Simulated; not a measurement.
This guess for TiW3C4 is about to be relaxed.

```
Ti W C
1.0
     3.26416    0.00000    0.00000
    -1.63208    2.82684    0.00000
     0.00000    0.00000   12.73476
Ti W C
1 3 4
Direct
  0.00000 0.00000 0.50000
  0.00000 0.00000 0.75000
  0.00000 0.00000 0.00000
  0.00000 0.00000 0.25000
  0.66667 0.33333 0.87500
  0.66667 0.33333 0.12500
  0.66667 0.33333 0.37500
  0.66667 0.33333 0.62500
```

All numbers below come from an electronic-structure code, DFT PBE, scalar-relativistic, plane waves, PAW. Cutoff 420 eV, Gaussian smearing, Γ-centred meshes. Cell and atoms relax first on a coarse mesh and then on a finer one. In between, the cell is made exact in the group found at 0.06 Å. In metals the finer mesh still leaves noise of several meV/atom or more. The steps can't lower the symmetry of their start. Collinear spin is switched on along the way, since trial moments persisted in a coarse test.

A guess keeps its type if space group and coordination stay and the shape of the cell changes little (axis ratios within about 15 %, angles within 6°); the volume may change.

Question: Will the relaxed cell still be of the starting type?

Answer: It keeps its type. The symmetry stays P-6m2 (No. 187). The volume per atom shrinks by 28.0 %, from 14.7 to 10.6 Å³. The shortest distance goes from 2.47 Å (Ti–C and W–C) to 2.16 Å (W–C). The ratio c/a of the conventional cell changes by a factor of 0.99. Counting neighbours within 15 % of an atom's shortest distance, the start has C 6, Ti 6, W 6 and the end C 6, Ti 6, W 6.

The last run used collinear spin, a 12×12×4 mesh (in the run's order of axes) for its 8-atom cell and Gaussian smearing of 0.10 eV. These runs have no spin–orbit coupling, which can matter for W. Another magnetic order may lie lower. Symmetry constrained the relaxation, so the result can be a saddle point.

Wall times with 8 atoms in the input, where recorded: PBE single point (2 runs), 5.6 to 18 s each; PBE cell relaxation (2 runs), 50 s to 6 min each. They ran on one thread of Arm Neoverse V2. Launch command: `dft run input.yaml --threads 1 --pin off --max-ram 2560MiB --backend cpu --events-out ev --progress --plain --runs-dir out`. Each time covers all that its run computed. The hosts were shared, and the program was a development build.
